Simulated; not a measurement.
Level of theory: DFT PBE, scalar-relativistic, plane waves, PAW. Settings: cutoff 420 eV, Γ-centred meshes spaced at most about 0.3 Å⁻¹, and about 0.25 Å⁻¹ or finer for metals (2π included), Gaussian smearing. No spin polarisation.

These are static total energies at zero pressure.

Question: Order these relaxed structures of NaWSe3 by energy, lowest first, with the energy over the lowest of them.
A.

```cif
data_structure
_symmetry_space_group_name_H-M 'Pm-3m'
_symmetry_Int_Tables_number 221
_cell_length_a 5.0053
_cell_length_b 5.0053
_cell_length_c 5.0053
_cell_angle_alpha 90.000
_cell_angle_beta 90.000
_cell_angle_gamma 90.000
_cell_volume 125.40
loop_
_atom_site_label
_atom_site_type_symbol
_atom_site_symmetry_multiplicity
_atom_site_Wyckoff_symbol
_atom_site_fract_x
_atom_site_fract_y
_atom_site_fract_z
_atom_site_occupancy
Na1 Na 1 a 0.00000 0.00000 0.00000 1
W1 W 1 b 0.50000 0.50000 0.50000 1
Se1 Se 3 c 0.00000 0.50000 0.50000 1
```

B.

```cif
data_structure
_symmetry_space_group_name_H-M 'P4mm'
_symmetry_Int_Tables_number 99
_cell_length_a 4.7481
_cell_length_b 4.7481
_cell_length_c 6.1982
_cell_angle_alpha 90.000
_cell_angle_beta 90.000
_cell_angle_gamma 90.000
_cell_volume 139.73
loop_
_atom_site_label
_atom_site_type_symbol
_atom_site_symmetry_multiplicity
_atom_site_Wyckoff_symbol
_atom_site_fract_x
_atom_site_fract_y
_atom_site_fract_z
_atom_site_occupancy
Na1 Na 1 b 0.50000 0.50000 0.34628 1
W1 W 1 a 0.00000 0.00000 0.81854 1
Se1 Se 2 c 0.00000 0.50000 0.68991 1
Se2 Se 1 a 0.00000 0.00000 0.19164 1
```

Answer: B (0 meV/atom), A (42 meV/atom). Forms: B P4mm; A cubic perovskite type, Pm-3m. Counting Se atoms around Na and W (those within 1.25 times the shortest such distance or 1.15 times the sum of covalent radii; a plus sign parts nearer from farther groups; the shortest distance is added where it is long for a bond): B has Na 4+4, W 5; A has Na 12 from 3.5 Å, W 6. Both come from invented guesses.

These runs have no spin–orbit coupling, which can matter for W. In P4mm, Pm-3m an odd number of electrons in the primitive cell allows no gap without spin; a larger cell or a magnetic state could open one. A magnetic state wasn't ruled out in cells without spin, among them P4mm, Pm-3m. Cells relaxed within their symmetry can be saddle points. Some structure types and database cells were kept out of the candidates from the start, so a known form may be missing.
